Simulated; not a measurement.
What DFT gives for KH

```
K H
1.0
     0.00000    3.03288    3.03288
     3.03288    0.00000    3.03288
     3.03288    3.03288    0.00000
K H
1 1
Cartesian
  0.0000 0.0000 0.0000
  3.0329 3.0329 3.0329
```

Level: PBE, no spin polarisation; 420 eV; 7×7×7 Γ-centred mesh; fermi-dirac occupations (width 0.1 eV); the program, fixed geometry.

- Formation energy: -0.17 eV an atom against the elements' usual phases (free molecules for gases, crystals otherwise, with no correction for O₂ or N₂), so it is bound against them; other compounds may still compete. Relaxing would lower it.
- Charges: Bader charges in e: K +0.79, H -0.79. In the mean K gives up most and H takes most.
- Electronic structure: The gap is 3.33 eV, indirect (the least direct gap found is 3.34 eV).
- Contacts: K–H at 3.03 Å: least valence density 0.05 e/Å³ and ELF 0.04 there, a closed-shell (ionic or weak) contact. Both are smooth PAW fields, read partly inside the augmentation spheres.
- Stress: The pressure is -1.8 GPa (compression positive), so with the atoms held at these fractions the cell would first shrink.

Origin: a known structure type with other elements, at an estimated volume, so it need not be a known compound. Caveats: the mesh misses a band edge that the path finds.

Cost: the run behind this (2 atoms in its input) took 5.8 s of wall time on one thread (processor not recorded). The program was a development build.
